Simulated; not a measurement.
SiO2 under strain — ¹⁷O NMR of the central transition

Cell: a COD entry, relaxed with PBE at fixed cell and then changed (z compressed by 3 %, ions relaxed).

```yaml
crystal:
  lattice:
    - [7.16000, 0.00000, 0.00000]
    - [0.00000, 7.16000, 0.00000]
    - [0.00000, 0.00000, 6.94520]
  atoms:
    - { symbol: Si, position: [0.24963, 0.29893, 0.24967] }
    - { symbol: Si, position: [0.25037, 0.70107, 0.74967] }
    - { symbol: Si, position: [0.74963, 0.20107, 0.75033] }
    - { symbol: Si, position: [0.75037, 0.79893, 0.25033] }
    - { symbol: Si, position: [0.04893, 0.99988, 0.99978] }
    - { symbol: Si, position: [0.45107, 0.00012, 0.49978] }
    - { symbol: Si, position: [0.54893, 0.50012, 0.00022] }
    - { symbol: Si, position: [0.95107, 0.49988, 0.50022] }
    - { symbol: O, position: [0.18174, 0.17122, 0.06932] }
    - { symbol: O, position: [0.31826, 0.82878, 0.56932] }
    - { symbol: O, position: [0.68174, 0.32878, 0.93068] }
    - { symbol: O, position: [0.81826, 0.67122, 0.43068] }
    - { symbol: O, position: [0.68211, 0.67089, 0.07040] }
    - { symbol: O, position: [0.81789, 0.32911, 0.57040] }
    - { symbol: O, position: [0.18211, 0.82911, 0.92960] }
    - { symbol: O, position: [0.31789, 0.17089, 0.42960] }
    - { symbol: O, position: [0.07955, 0.56767, 0.68002] }
    - { symbol: O, position: [0.57955, 0.93233, 0.31998] }
    - { symbol: O, position: [0.92045, 0.06767, 0.81998] }
    - { symbol: O, position: [0.42045, 0.43233, 0.18002] }
    - { symbol: O, position: [0.57834, 0.06848, 0.68026] }
    - { symbol: O, position: [0.42166, 0.56848, 0.81974] }
    - { symbol: O, position: [0.92166, 0.93152, 0.18026] }
    - { symbol: O, position: [0.07834, 0.43152, 0.31974] }
```

Sites (sets of like atoms) are named by element and the number of their first atom in this list.

All values are calculated (DFT, PBE, plane waves and PAW, scalar-relativistic, 420 eV cutoff, Γ-centred 4×4×4 k-points, Fermi–Dirac smearing 0.02 eV), not measured.

¹⁷O has I = 5/2 and Q = -25.58 mb (Pyykkö 2018); at 7.05 T its Larmor frequency is ν₀ = 40.7 MHz. Only the quadrupole interaction is simulated: positions count from each site's isotropic chemical shift, and shift anisotropy, dipolar and J coupling are left out.

(1) Simulate the second-order pattern (static powder, Gaussian broadening 1 kHz) of site O13 (2 Si at 1.63 Å, angle 146°).

Answers

(1) The calculation gives C_Q = -6.02 MHz and η = 0.18, so ν_Q = 0.904 MHz and the centre of gravity lies at -133 ppm (-5.41 kHz).

```csv
offset (kHz),height
-23.07,0
-21.90,3
-20.72,38
-19.55,55
-18.38,59
-17.21,66
-16.03,77
-14.86,100
-13.69,86
-12.52,69
-11.34,61
-10.17,56
-9.00,53
-7.83,51
-6.65,49
-5.48,48
-4.31,47
-3.14,47
-1.96,47
-0.79,47
0.38,40
1.56,38
2.73,40
3.90,42
5.07,47
6.25,53
7.42,67
8.59,97
9.76,75
10.94,41
12.11,3
13.28,0
```

At O13 V_zz runs parallel to the line that joins its two neighbours (within 1°).

The database positions were far from equilibrium, so the relaxed structure may not be the compound's real one.

The relaxation (10 steps) took 94 s of wall time (5.7 min of CPU time) and 1.4 GiB at its peak, on 4 threads of Intel Xeon 6975P-C (Granite Rapids) (x86_64; 16 cores open to the job, memory cap 8.0 GiB, no GPU), a shared host with a load of 0.5 a core.
